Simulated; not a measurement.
## What a trial cell of Zn2Cu relaxes into

Level of theory: DFT PBE, scalar-relativistic, plane waves, PAW. Cutoff 420 eV, Γ-centred k mesh, Gaussian smearing, no spin polarisation in the final step.

The start puts Zn2Cu on the MoSi2 (C11b) structure type (I4/mmm, No. 139), with Cu in place of Mo, Zn in place of Si, at a guessed volume.

```xyz
3
Lattice="-1.5904 1.5904 3.9015 1.5904 -1.5904 3.9015 1.5904 1.5904 -3.9015" Properties=species:S:1:pos:R:3 pbc="T T T"
Zn    0.0000    0.0000    5.1890
Zn    0.0000    0.0000    2.6140
Cu    0.0000    0.0000    0.0000
```

Cell and atoms relax at zero pressure; the relaxation can't lower the symmetry of the start. After a coarse first stage the cell is made exact in the group found at 0.06 Å.

Energies over the elements count from the elements' standard structures at the same level, with no empirical corrections.

**Question.** What does it relax into?

**Answer.** It keeps I4/mmm (No. 139). The result has the MoSi2 (C11b) structure. Conventional cell: a = 3.025 Å, c = 8.878 Å. Zn is coordinated by 4 Cu at 2.57 Å, 4 Zn at 2.67 Å, 1 Zn at 2.85 Å, 1 Cu at 3.02 Å and 4 Zn at 3.03 Å; around Cu lie 8 Zn at 2.57 Å, 2 Zn at 3.02 Å and 4 Cu at 3.03 Å.

```cif
data_structure
_symmetry_space_group_name_H-M 'I4/mmm'
_symmetry_Int_Tables_number 139
_cell_length_a 3.0254
_cell_length_b 3.0254
_cell_length_c 8.8783
_cell_angle_alpha 90.000
_cell_angle_beta 90.000
_cell_angle_gamma 90.000
_cell_volume 81.26
loop_
_atom_site_label
_atom_site_type_symbol
_atom_site_symmetry_multiplicity
_atom_site_Wyckoff_symbol
_atom_site_fract_x
_atom_site_fract_y
_atom_site_fract_z
_atom_site_occupancy
Zn1 Zn 4 e 0.50000 0.50000 0.16027 1
Cu1 Cu 2 a 0.00000 0.00000 0.00000 1
```

**Question.** What are its volume, energy, density and gap?

**Answer.** The volume per atom is 13.54 Å³, the density is 7.94 g/cm³ and the energy over the elements is -0.06 eV/atom. The gap on the 22×22×22 mesh is 0 eV (a metal).

The final run used a 22×22×22 mesh on its 3-atom cell and 0.10 eV smearing. The k mesh leaves about 4 meV/atom of noise in metals. A structure relaxed within its symmetry needn't be a true minimum.

Cost: 3 runs of about 22 core-minutes in all, on Intel Xeon Processor @ 2.50GHz (Skylake/Cascade Lake) (shared hosts).